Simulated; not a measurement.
Method: DFT PBE, scalar-relativistic, plane waves, PAW. Several structures of ScTl2PtN3 from a search were relaxed, and the powder pattern of one of them was computed from 10° to 70° in 2θ (λ = 1.5406 Å).

Cu Kα1 powder pattern (kinematic, no thermal factors).
2θ (°) (relative intensity): 10.26 (42), 20.60 (6), 25.76 (6), 27.79 (5), 33.20 (100), 36.74 (53), 38.25 (9), 40.81 (21), 41.90 (14), 42.49 (4), 52.94 (18), 53.10 (4), 54.08 (3), 56.93 (22), 57.41 (2), 59.78 (1), 60.84 (1), 63.94 (32), 66.31 (8), 68.93 (9), 69.70 (12)

Problem. Which structure gives it?
A.

```
Sc Tl Pt N
1.0
     3.45622    0.00000    0.00000
     0.00000    3.45622    0.00000
     0.00000    0.00000    8.61716
Sc Tl Pt N
1 2 1 3
Cartesian
  0.0000 0.0000 0.0000
  1.7281 1.7281 2.3819
  1.7281 1.7281 6.2352
  0.0000 0.0000 4.3086
  1.7281 1.7281 0.0000
  0.0000 0.0000 2.2325
  0.0000 0.0000 6.3846
```

B.

```
Sc Tl Pt N
1.0
     2.84442   -1.64210    0.00000
     2.84442    1.64210    0.00000
    -0.22888    0.00000   12.44387
Sc Tl Pt N
1 2 1 3
Direct
  0.04916 0.04916 0.60563
  0.03989 0.03989 0.14369
  0.72507 0.72507 0.83290
  0.37453 0.37453 0.40760
  0.38579 0.38579 0.68693
  0.71129 0.71129 0.48997
  0.03823 0.03823 0.33328
```

C.

```
Sc Tl Pt N
1.0
     3.30032    0.00000    0.00000
    -1.65016    2.85816    0.00000
     0.00000    0.00000   11.82041
Sc Tl Pt N
1 2 1 3
Direct
  0.00000 0.00000 0.39243
  0.33333 0.66667 0.85388
  0.66667 0.33333 0.15609
  0.33333 0.66667 0.59925
  0.33333 0.66667 0.30579
  0.66667 0.33333 0.51216
  0.00000 0.00000 0.68041
```

Solution. A. Its strongest line, at 2θ = 33.20°, has d = λ/(2 sin θ) = 2.696 Å and is the (1 0 2) reflection of the conventional P4/mmm cell with a = 3.456 Å, c = 8.617 Å. The others have their strongest lines at 32.2° (Cm); 32.2° (P3m1). In energy it lies 329 meV/atom above the lowest of those shown.

These are computed cells and needn't be stable.

Time and hardware: 3 of the runs behind this (PBE cell relaxation; inputs of 7 atoms) needed 68 s to 6.7 min of wall time each, on one thread of Intel Xeon 6975P-C (Granite Rapids). Launch command: `dft run input.yaml --threads 1 --pin off --max-ram 2560MiB --backend cpu --events-out ev --progress --plain --runs-dir out`. The hosts were shared, so the times are rough. The program was a development build.
